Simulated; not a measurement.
Relaxation: CeRh3

Run with:

```bash
dft run input.yaml --threads 2 --pin off --max-ram 3584MiB --backend cpu --events-out ev --progress --plain --runs-dir out
```

Input:

```yaml
crystal:
  lattice:
    - [4.09266, 0.0, 0.0]
    - [0.0, 4.09266, 0.0]
    - [0.0, 0.0, 4.09266]
  atoms:
    - { symbol: Rh, position: [0.0, 0.5, 0.5] }
    - { symbol: Rh, position: [0.5, 0.0, 0.5] }
    - { symbol: Rh, position: [0.5, 0.5, 0.0] }
    - { symbol: Ce, position: [0.0, 0.0, 0.0] }
kpoints:
  mp_grid: { grid: [6, 6, 6], shift: [0, 0, 0] }
magnetization:
  spin_polarized: false
scf:
  occupations: { method: fermi_dirac }
  lower_state_search: "off"
hamiltonian:
  pseudopotentials: { kind: paw }
  xc: pbe
basis:
  ecutwfc: 420
  fft_grid_basis: typed
relax:
  max_steps: 60
  cell: { p_target: 5.0 }
  f_tol: 0.03
output:
  forces: true
  stress: true
  eigenvalues: true
  bader: true
  populations: true
  elf: true
  write_potential: true
  volumetric_format: npy
  dos:
    e_range: [-12, 8]
    de: 0.05
    projected: { site_lists: { Ce: [Ce], Rh: [Rh] } }
  write_density: true
checkpoint:
  read: saved_state
```

Origin of the cell: a known structure type with other elements, at an estimated volume, so it need not be a known compound.

The smearing width isn't typed, so it takes its default of 0.1 eV.

The saved state is a converged single point of the same cell.

Steps («new basis» is an SCF on plane waves selected anew at the same cell):

```
step  ΔH (meV/atom)  max force component (eV/Å)  P (GPa)  volume (Å³)  SCF iterations   step was
   1            0.0                       0.000    -3.52        68.55               6   accepted
   2           83.9                       0.000    29.48        58.97               7   rejected
   3          -22.8                       0.000     3.33        65.79              11   accepted
   4          -23.7                       0.000     5.17        65.15               6   accepted
   5          -23.7                       0.000     5.00        65.21               6   accepted
   6          -23.3                       0.000     5.01        65.21               6  new basis
```

Step 1, with forces in eV/Å:

```xyz
4
Lattice="4.093 0.000 0.000 0.000 4.093 0.000 0.000 0.000 4.093" Properties=species:S:1:pos:R:3:forces:R:3 pbc="T T T" step=1
Rh    0.000    2.046    2.046    0.000    0.000    0.000
Rh    2.046    0.000    2.046    0.000    0.000    0.000
Rh    2.046    2.046    0.000    0.000    0.000    0.000
Ce    0.000    0.000    0.000    0.000    0.000    0.000
```

Step 3, with forces in eV/Å:

```xyz
4
Lattice="4.037 0.000 0.000 0.000 4.037 0.000 0.000 0.000 4.037" Properties=species:S:1:pos:R:3:forces:R:3 pbc="T T T" step=3
Rh    0.000    2.018    2.018    0.000    0.000    0.000
Rh    2.018    0.000    2.018    0.000    0.000    0.000
Rh    2.018    2.018    0.000    0.000    0.000    0.000
Ce    0.000    0.000    0.000    0.000    0.000    0.000
```

Step 4, with forces in eV/Å:

```xyz
4
Lattice="4.024 0.000 0.000 0.000 4.024 0.000 0.000 0.000 4.024" Properties=species:S:1:pos:R:3:forces:R:3 pbc="T T T" step=4
Rh    0.000    2.012    2.012    0.000    0.000    0.000
Rh    2.012    0.000    2.012    0.000    0.000    0.000
Rh    2.012    2.012    0.000    0.000    0.000    0.000
Ce    0.000    0.000    0.000    0.000    0.000    0.000
```

Step 6, with forces in eV/Å:

```xyz
4
Lattice="4.025 0.000 0.000 0.000 4.025 0.000 0.000 0.000 4.025" Properties=species:S:1:pos:R:3:forces:R:3 pbc="T T T" step=6
Rh    0.000    2.012    2.012    0.000    0.000    0.000
Rh    2.012    0.000    2.012    0.000    0.000    0.000
Rh    2.012    2.012    0.000    0.000    0.000    0.000
Ce    0.000    0.000    0.000    0.000    0.000    0.000
```

```yaml
Enthalpy_lowered_by: 23.3 meV/atom
Volume_change: -4.88 %
Final_pressure: 5.01 GPa
Relaxation_steps_listed: 6
```

Caveats: f shells without a U or exact exchange are poorly placed; no spin polarisation, so a magnetic state may lie lower; no spin-orbit coupling, though heavy elements are present; the relaxation held the start's symmetry, so the end may be a saddle point.

The run took 19 s of wall time on 2 CPU thread(s) of a shared host, from a saved density.
